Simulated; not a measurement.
Level of theory: DFT PBE, scalar-relativistic, plane waves, PAW. Settings: cutoff 420 eV, Γ-centred meshes spaced at most about 0.3 Å⁻¹, and about 0.25 Å⁻¹ or finer for metals (2π included), Gaussian smearing. No spin polarisation.

Temperature and zero-point effects are left out.

Two forms of Be₂CdO₃ were relaxed alike.

A. Space group P6/mmm (No. 191), hexagonal, a = 5.176 Å, c = 3.120 Å. Be is surrounded by 3 O at 1.49 Å, 5 Be at 2.99–3.12 Å and 6 Cd at 3.37 Å; Cd has 12 O at 3.02 Å, 2 Cd at 3.12 Å and 12 Be at 3.37 Å; around O lie 2 Be at 1.49 Å, 4 O at 2.59 Å and 4 Cd at 3.02 Å.

B. Space group Cmmm (No. 65), orthorhombic, a = 5.329 Å, b = 7.741 Å, c = 2.799 Å. Be is surrounded by 2 O at 1.57 Å, 2 O at 1.79 Å, 1 Be at 2.22 Å, 3 Cd at 2.76–2.89 Å and 2 Be at 2.80 Å; Cd is surrounded by 4 O at 2.35 Å, 6 Be at 2.76–2.89 Å, 2 Cd at 2.80 Å and 4 O at 3.01 Å; O on a site of symmetry 2/m has 2 Be at 1.57 Å and 2 Cd at 2.35 Å; O on a site of symmetry mmm is surrounded by 4 Be at 1.79 Å, 10 O at 2.73–2.80 Å and 4 Cd at 3.01 Å.

**Question.** Which would you expect to be lower, and how large is the difference?

**Answer.** B is lower, by 134 meV/atom. A has space group P6/mmm (No. 191), 12.1 Å³/atom and no gap on its mesh; B has space group Cmmm (No. 65), 9.6 Å³/atom and no gap. Counting O atoms around Be and Cd (those within 1.25 times the shortest such distance or 1.15 times the sum of covalent radii; a plus sign parts nearer from farther groups; the shortest distance is added where it is long for a bond), A has Be 3, Cd 12 from 3.0 Å and B has Be 2+2, Cd 4. The denser one is the lower, and pressure would at first widen the difference. Both come from invented guesses.

No dispersion correction is applied, so the spacing and binding between layers, chains or molecules are poorly described (P6/mmm), and this can change margins and order among such cells. The zero gap of P6/mmm may come from the functional, which often closes small gaps. Cells relaxed within their symmetry can be saddle points.
